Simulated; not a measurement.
Steps from a short run of molecular dynamics on a 2×2×2 supercell (16 atoms) of InSb (CsCl type), relaxed with r2SCAN; forces from PBEsol in a plane-wave code, 2×2×2 mesh, Fermi-Dirac smearing of 0.026 eV, constant energy and volume (NVE), started at 300 K. Classical nuclei, no spin polarisation; a few dozen steps show the first response, not equilibrium. The structure comes from a prototype and may be hypothetical.

Cell vectors in Å:
```
7.5380 0.0000 0.0000
0.0000 7.5380 0.0000
0.0000 0.0000 7.5380
```

Q: At 12 fs the positions in Å are
```
In  -0.016   0.016   0.032
Sb   1.891   1.890   1.864
In   0.004   0.011   3.765
Sb   1.878   1.852   5.644
In  -0.019   3.778  -0.025
Sb   1.879   5.659   1.889
In   0.008   3.756   3.771
Sb   1.896   5.663   5.644
In   3.760   0.009   0.022
Sb   5.655   1.865   1.894
In   3.769  -0.008   3.786
Sb   5.659   1.908   5.642
In   3.765   3.770  -0.038
Sb   5.651   5.607   1.908
In   3.801   3.771   3.761
Sb   5.648   5.682   5.668
```
What are the forces, and how far does the free energy (smearing included) lie above that of step 0, with the atoms on their sites?

A: 0.5 meV an atom; forces in eV/Å:
```
In  -0.008  -0.038  -0.051
Sb   0.020   0.064   0.062
In  -0.032  -0.035   0.007
Sb   0.018   0.028  -0.016
In   0.037  -0.006   0.026
Sb   0.005  -0.001   0.004
In   0.032   0.020   0.011
Sb  -0.043  -0.044  -0.004
In   0.050  -0.017  -0.011
Sb  -0.027  -0.025  -0.004
In   0.026   0.032  -0.041
Sb  -0.028  -0.049   0.003
In  -0.009  -0.013   0.040
Sb  -0.001   0.068  -0.021
In  -0.080  -0.036   0.020
Sb   0.041   0.052  -0.025
```

Q: At 16 fs positions (Å), velocities (Å/fs) and forces (eV/Å) are
```
In -0.0217  0.0214  0.0428   -0.0014  0.0013  0.0026   -0.0101 -0.0498 -0.0693
Sb  1.8934  1.8919  1.8575    0.0006  0.0005 -0.0017    0.0260  0.0857  0.0824
In  0.0052  0.0150  3.7636    0.0003  0.0009 -0.0003   -0.0430 -0.0465  0.0094
Sb  1.8758  1.8418  5.6411   -0.0005 -0.0027 -0.0008    0.0240  0.0358 -0.0200
In -0.0253  3.7806 -0.0336   -0.0016  0.0007 -0.0021    0.0495 -0.0079  0.0354
Sb  1.8777  5.6602  1.8911   -0.0004  0.0004  0.0004    0.0066 -0.0009  0.0052
In  0.0101  3.7518  3.7711    0.0007 -0.0011  0.0001    0.0435  0.0266  0.0136
Sb  1.8995  5.6656  5.6407    0.0009  0.0007 -0.0008   -0.0573 -0.0582 -0.0052
In  3.7567  0.0122  0.0295   -0.0007  0.0008  0.0018    0.0649 -0.0238 -0.0164
Sb  5.6551  1.8585  1.8966    0.0001 -0.0016  0.0008   -0.0363 -0.0331 -0.0046
In  3.7691 -0.0101  3.7922    0.0000 -0.0006  0.0014    0.0349  0.0429 -0.0551
Sb  5.6611  1.9159  5.6384    0.0005  0.0019 -0.0009   -0.0376 -0.0650  0.0036
In  3.7636  3.7707 -0.0504   -0.0003  0.0001 -0.0031   -0.0129 -0.0175  0.0533
Sb  5.6501  5.5915  1.9160   -0.0002 -0.0038  0.0020    0.0005  0.0913 -0.0294
In  3.8111  3.7711  3.7580    0.0026  0.0001 -0.0007   -0.1074 -0.0488  0.0286
Sb  5.6457  5.6918  5.6729   -0.0005  0.0024  0.0012    0.0547  0.0692 -0.0313
```
Where are the atoms one step (2 fs) later, and what forces do they feel?

A:
```
In -0.0244  0.0240  0.0481   -0.0107 -0.0558 -0.0784
Sb  1.8945  1.8929  1.8542    0.0286  0.0969  0.0923
In  0.0059  0.0168  3.7629   -0.0483 -0.0523  0.0105
Sb  1.8747  1.8364  5.6396    0.0270  0.0394 -0.0216
In -0.0284  3.7821 -0.0378    0.0555 -0.0085  0.0399
Sb  1.8769  5.6610  1.8920    0.0073 -0.0007  0.0059
In  0.0114  3.7497  3.7714    0.0493  0.0296  0.0148
Sb  1.9013  5.6670  5.6391   -0.0643 -0.0652 -0.0056
In  3.7553  0.0137  0.0331    0.0721 -0.0273 -0.0191
Sb  5.6553  1.8552  1.8981   -0.0408 -0.0372 -0.0045
In  3.7691 -0.0113  3.7951    0.0395  0.0484 -0.0622
Sb  5.6621  1.9198  5.6365   -0.0423 -0.0733  0.0041
In  3.7629  3.7709 -0.0566   -0.0146 -0.0194  0.0596
Sb  5.6497  5.5838  1.9199    0.0020  0.1033 -0.0343
In  3.8163  3.7713  3.7567   -0.1216 -0.0554  0.0331
Sb  5.6448  5.6967  5.6753    0.0612  0.0773 -0.0345
```
The temperature goes from 292.6 to 290.6 K.

Q: At 32 fs the positions in Å are
```
In  -0.044   0.042   0.084
Sb   1.903   1.901   1.832
In   0.010   0.029   3.758
Sb   1.868   1.800   5.628
In  -0.049   3.792  -0.066
Sb   1.871   5.667   1.898
In   0.021   3.735   3.774
Sb   1.913   5.677   5.628
In   3.746   0.024   0.059
Sb   5.656   1.832   1.909
In   3.770  -0.019   3.814
Sb   5.668   1.946   5.623
In   3.758   3.772  -0.100
Sb   5.647   5.531   1.947
In   3.851   3.772   3.748
Sb   5.639   5.732   5.692
```
What are the forces, and how far does the free energy (smearing included) lie above that of step 0, with the atoms on their sites?

A: 3.5 meV an atom; forces in eV/Å:
```
In  -0.007  -0.096  -0.143
Sb   0.041   0.175   0.157
In  -0.082  -0.092   0.017
Sb   0.047   0.058  -0.027
In   0.095  -0.009   0.073
Sb   0.013   0.004   0.009
In   0.090   0.049   0.020
Sb  -0.111  -0.112  -0.005
In   0.114  -0.055  -0.042
Sb  -0.071  -0.063   0.000
In   0.070   0.086  -0.112
Sb  -0.074  -0.129   0.009
In  -0.027  -0.030   0.101
Sb   0.022   0.189  -0.077
In  -0.225  -0.103   0.070
Sb   0.103   0.128  -0.051
```

Q: At 40 fs positions (Å), velocities (Å/fs) and forces (eV/Å) are
```
In -0.0546  0.0511  0.1037   -0.0014  0.0011  0.0024    0.0030 -0.1185 -0.1802
Sb  1.9078  1.9069  1.8205    0.0006  0.0008 -0.0014    0.0437  0.2182  0.1879
In  0.0111  0.0353  3.7559    0.0002  0.0008 -0.0003   -0.0980 -0.1148  0.0195
Sb  1.8638  1.7791  5.6218   -0.0005 -0.0026 -0.0008    0.0581  0.0647 -0.0243
In -0.0609  3.7978 -0.0823   -0.0014  0.0007 -0.0020    0.1162 -0.0074  0.0931
Sb  1.8679  5.6703  1.9013   -0.0004  0.0004  0.0004    0.0168  0.0079  0.0099
In  0.0274  3.7272  3.7749    0.0008 -0.0010  0.0002    0.1124  0.0592  0.0214
Sb  1.9194  5.6812  5.6214    0.0007  0.0005 -0.0008   -0.1356 -0.1360 -0.0025
In  3.7413  0.0294  0.0728   -0.0005  0.0007  0.0018    0.1314 -0.0743 -0.0578
Sb  5.6560  1.8181  1.9147    0.0000 -0.0017  0.0008   -0.0870 -0.0729  0.0052
In  3.7709 -0.0233  3.8245    0.0001 -0.0005  0.0012    0.0858  0.1051 -0.1411
Sb  5.6710  1.9603  5.6160    0.0003  0.0017 -0.0009   -0.0905 -0.1586  0.0141
In  3.7548  3.7725 -0.1235   -0.0004  0.0000 -0.0029   -0.0336 -0.0328  0.1233
Sb  5.6452  5.5026  1.9618   -0.0002 -0.0035  0.0018    0.0404  0.2387 -0.1088
In  3.8692  3.7719  3.7431    0.0022 -0.0001 -0.0006   -0.2864 -0.1295  0.0961
Sb  5.6364  5.7523  5.7007   -0.0003  0.0026  0.0011    0.1232  0.1510 -0.0559
```
Where are the atoms one step (2 fs) later, and what forces do they feel?

A:
```
In -0.0574  0.0534  0.1084    0.0065 -0.1240 -0.1893
Sb  1.9091  1.9085  1.8177    0.0437  0.2284  0.1950
In  0.0114  0.0368  3.7553   -0.1014 -0.1203  0.0198
Sb  1.8629  1.7740  5.6202    0.0608  0.0660 -0.0229
In -0.0636  3.7992 -0.0862    0.1212 -0.0066  0.0982
Sb  1.8671  5.6711  1.9022    0.0179  0.0091  0.0098
In  0.0290  3.7253  3.7753    0.1177  0.0617  0.0214
Sb  1.9208  5.6823  5.6198   -0.1414 -0.1419 -0.0016
In  3.7403  0.0307  0.0763    0.1346 -0.0793 -0.0619
Sb  5.6559  1.8146  1.9162   -0.0908 -0.0746  0.0068
In  3.7712 -0.0242  3.8269    0.0892  0.1093 -0.1482
Sb  5.6716  1.9637  5.6142   -0.0943 -0.1653  0.0157
In  3.7541  3.7725 -0.1293   -0.0351 -0.0332  0.1286
Sb  5.6448  5.4956  1.9654    0.0458  0.2510 -0.1176
In  3.8735  3.7717  3.7420   -0.3020 -0.1360  0.1029
Sb  5.6359  5.7576  5.7029    0.1278  0.1557 -0.0565
```
The temperature goes from 256.9 to 253.0 K.

Q: At 44 fs the positions in Å are
```
In  -0.060   0.056   0.113
Sb   1.910   1.910   1.815
In   0.012   0.038   3.755
Sb   1.862   1.769   5.619
In  -0.066   3.801  -0.090
Sb   1.866   5.672   1.903
In   0.031   3.723   3.776
Sb   1.922   5.683   5.618
In   3.739   0.032   0.080
Sb   5.656   1.811   1.918
In   3.771  -0.025   3.829
Sb   5.672   1.967   5.612
In   3.753   3.773  -0.135
Sb   5.645   5.489   1.969
In   3.878   3.771   3.741
Sb   5.635   5.763   5.705
```
What are the forces, and how far does the free energy (smearing included) lie above that of step 0, with the atoms on their sites?

A: 6.2 meV an atom; forces in eV/Å:
```
In   0.010  -0.130  -0.198
Sb   0.043   0.238   0.202
In  -0.105  -0.126   0.020
Sb   0.063   0.067  -0.021
In   0.126  -0.006   0.103
Sb   0.019   0.010   0.010
In   0.123   0.064   0.021
Sb  -0.147  -0.148  -0.001
In   0.138  -0.085  -0.066
Sb  -0.095  -0.076   0.008
In   0.092   0.113  -0.155
Sb  -0.098  -0.172   0.017
In  -0.037  -0.033   0.134
Sb   0.051   0.263  -0.127
In  -0.318  -0.142   0.110
Sb   0.132   0.160  -0.057
```

Q: At 56 fs positions (Å), velocities (Å/fs) and forces (eV/Å) are
```
In -0.0765  0.0680  0.1398   -0.0013  0.0010  0.0021    0.0421 -0.1623 -0.2502
Sb  1.9185  1.9221  1.8003    0.0007  0.0011 -0.0011    0.0376  0.2919  0.2339
In  0.0126  0.0459  3.7513    0.0000  0.0006 -0.0003   -0.1182 -0.1584  0.0179
Sb  1.8572  1.7389  5.6084   -0.0004 -0.0025 -0.0008    0.0772  0.0743 -0.0042
In -0.0817  3.8091 -0.1125   -0.0012  0.0007 -0.0018    0.1528  0.0020  0.1341
Sb  1.8618  5.6772  1.9083   -0.0004  0.0004  0.0004    0.0262  0.0174  0.0055
In  0.0417  3.7123  3.7780    0.0010 -0.0009  0.0002    0.1499  0.0793  0.0195
Sb  1.9295  5.6884  5.6084    0.0005  0.0003 -0.0008   -0.1763 -0.1806  0.0068
In  3.7343  0.0389  0.1003   -0.0003  0.0005  0.0017    0.1463 -0.1183 -0.0913
Sb  5.6545  1.7894  1.9268   -0.0002 -0.0018  0.0008   -0.1152 -0.0744  0.0205
In  3.7742 -0.0294  3.8424    0.0003 -0.0003  0.0010    0.1066  0.1306 -0.1962
Sb  5.6754  1.9861  5.6014    0.0002  0.0015 -0.0009   -0.1167 -0.2034  0.0314
In  3.7482  3.7728 -0.1691   -0.0004  0.0000 -0.0028   -0.0436 -0.0302  0.1625
Sb  5.6429  5.4489  1.9898   -0.0001 -0.0032  0.0016    0.0897  0.3342 -0.1874
In  3.9007  3.7691  3.7355    0.0017 -0.0003 -0.0004   -0.4111 -0.1770  0.1528
Sb  5.6331  5.7962  5.7179   -0.0001  0.0029  0.0010    0.1527  0.1749 -0.0556
```
Where are the atoms one step (2 fs) later, and what forces do they feel?

A:
```
In -0.0792  0.0699  0.1439    0.0488 -0.1676 -0.2582
Sb  1.9199  1.9243  1.7981    0.0359  0.2994  0.2380
In  0.0126  0.0470  3.7508   -0.1195 -0.1637  0.0170
Sb  1.8565  1.7340  5.6067    0.0793  0.0755 -0.0002
In -0.0841  3.8105 -0.1161    0.1568  0.0036  0.1392
Sb  1.8610  5.6781  1.9092    0.0276  0.0186  0.0044
In  0.0437  3.7106  3.7784    0.1535  0.0818  0.0189
Sb  1.9305  5.6891  5.6068   -0.1803 -0.1858  0.0080
In  3.7337  0.0400  0.1036    0.1463 -0.1243 -0.0955
Sb  5.6542  1.7857  1.9284   -0.1184 -0.0725  0.0228
In  3.7748 -0.0300  3.8444    0.1079  0.1323 -0.2027
Sb  5.6758  1.9890  5.5996   -0.1191 -0.2073  0.0344
In  3.7473  3.7728 -0.1746   -0.0444 -0.0291  0.1670
Sb  5.6427  5.4427  1.9930    0.0965  0.3452 -0.1982
In  3.9041  3.7686  3.7348   -0.4262 -0.1819  0.1598
Sb  5.6329  5.8020  5.7200    0.1551  0.1756 -0.0548
```
The temperature goes from 223.4 to 219.0 K.

Cost: the PBEsol dynamics run behind this (16 atoms in its input) took 3.8 min of wall time on 4 threads of Intel Xeon at 2.5 GHz (Skylake/Cascade Lake), with a peak memory of 1.9 GiB. Command: `dft run input.yaml --threads 4 --pin off --max-ram 3686MiB --backend cpu --events-out ev --progress --plain --runs-dir out`. The host was shared, and the program was a development build.
